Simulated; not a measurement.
Theory: DFT PBE, scalar-relativistic, plane waves, PAW. All cells share a 420 eV cutoff and Γ-centred k meshes spaced at most about 0.3 Å⁻¹ (about 0.25 or finer for metals, 2π included). No spin polarisation.

All energies are static (0 K, no zero-point motion).

Two relaxed structures of Nb3Sn2S2:

A.

```
CELL_PARAMETERS angstrom
1.68284 -13.11524 0.00000
1.68284 13.11524 0.00000
0.00000 0.00000 3.31489
ATOMIC_POSITIONS crystal
Nb 0.43591 0.56409 0.50000
Nb 0.56409 0.43591 0.50000
Nb 0.00000 0.00000 0.00000
Sn 0.30004 0.69996 0.50000
Sn 0.69996 0.30004 0.50000
S 0.90035 0.09965 0.00000
S 0.09965 0.90035 0.00000
```

B.

```
CELL_PARAMETERS angstrom
2.94098 1.69797 4.90925
-2.94098 1.69797 4.90925
0.00000 -3.39595 4.90925
ATOMIC_POSITIONS crystal
Nb 0.50000 0.00000 0.00000
Nb 0.00000 0.00000 0.50000
Nb 0.00000 0.50000 0.00000
Sn 0.50000 0.50000 0.50000
Sn 0.00000 0.00000 0.00000
S 0.71130 0.71130 0.71130
S 0.28870 0.28870 0.28870
```

Question: Which form is favoured at zero pressure, and by what margin per atom?

Answer: A is lower, by 39 meV/atom. A has space group Cmmm (No. 65), 20.9 Å³/atom and no gap on its mesh; B has space group R-3m (No. 166), 21.0 Å³/atom and no gap. Counting Nb or Sn atoms around S (for each partner element, those within 1.25 times its shortest distance or 1.15 times the sum of covalent radii, where it is the nearest in units of that sum or under 1.3; a plus sign parts groups by distance over the sum of covalent radii), A has S 5 and B has S 3+7. Both come from invented guesses.

In Cmmm, R-3m an odd number of electrons in the primitive cell allows no gap without spin; a larger cell or a magnetic state could open one. A magnetic state wasn't ruled out in cells without spin, among them Cmmm, R-3m. Cells relaxed within their symmetry can be saddle points.
